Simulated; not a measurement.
All numbers below come from an electronic-structure code, DFT PBE, scalar-relativistic, plane waves, PAW. All cells share a 420 eV cutoff and Γ-centred k meshes spaced at most about 0.3 Å⁻¹ (about 0.25 or finer for metals, 2π included). No spin polarisation.

These are static total energies at zero pressure.

**Question.** Which of these relaxed structures of SnP₄ is the lowest in energy?
A.

```cif
data_structure
_symmetry_space_group_name_H-M 'R-3m:H'
_symmetry_Int_Tables_number 166
_cell_length_a 3.3738
_cell_length_b 3.3738
_cell_length_c 28.7051
_cell_angle_alpha 90.000
_cell_angle_beta 90.000
_cell_angle_gamma 120.000
_cell_volume 282.96
loop_
_atom_site_label
_atom_site_type_symbol
_atom_site_symmetry_multiplicity
_atom_site_Wyckoff_symbol
_atom_site_fract_x
_atom_site_fract_y
_atom_site_fract_z
_atom_site_occupancy
Sn1 Sn 3 a 0.00000 0.00000 0.00000 1
P1 P 6 c 0.66667 0.33333 0.75752 1
P2 P 6 c 0.00000 0.00000 0.80003 1
```

B.

```cif
data_structure
_symmetry_space_group_name_H-M 'P-1'
_symmetry_Int_Tables_number 2
_cell_length_a 4.4075
_cell_length_b 5.5641
_cell_length_c 9.4232
_cell_angle_alpha 101.663
_cell_angle_beta 101.058
_cell_angle_gamma 103.069
_cell_volume 213.52
loop_
_atom_site_label
_atom_site_type_symbol
_atom_site_symmetry_multiplicity
_atom_site_Wyckoff_symbol
_atom_site_fract_x
_atom_site_fract_y
_atom_site_fract_z
_atom_site_occupancy
Sn1 Sn 2 i 0.89165 0.64370 0.80184 1
P1 P 2 i 0.56269 0.19485 0.98357 1
P2 P 2 i 0.77763 0.13459 0.78874 1
P3 P 2 i 0.64839 0.99863 0.41093 1
P4 P 2 i 0.22185 0.59091 0.59694 1
```

**Answer.** B. The other, A, lies 63 meV/atom higher. Forms: B P-1; A R-3m. Counting P atoms around Sn (those within 1.25 times the shortest such distance or 1.15 times the sum of covalent radii, 1.27 where that leaves under three; the shortest distance is added where it exceeds 1.18 times the sum of covalent radii): B has Sn 6; A has Sn 6 from 3.3 Å. B and A both hold P–P nets. Both come from invented guesses.

Weakly bound directions are ill-defined at this level, which has no dispersion term (R-3m), and this can change margins and order among such cells. Cells relaxed within their symmetry can be saddle points. Some structure types and database cells were kept out of the candidates from the start, so a known form may be missing.
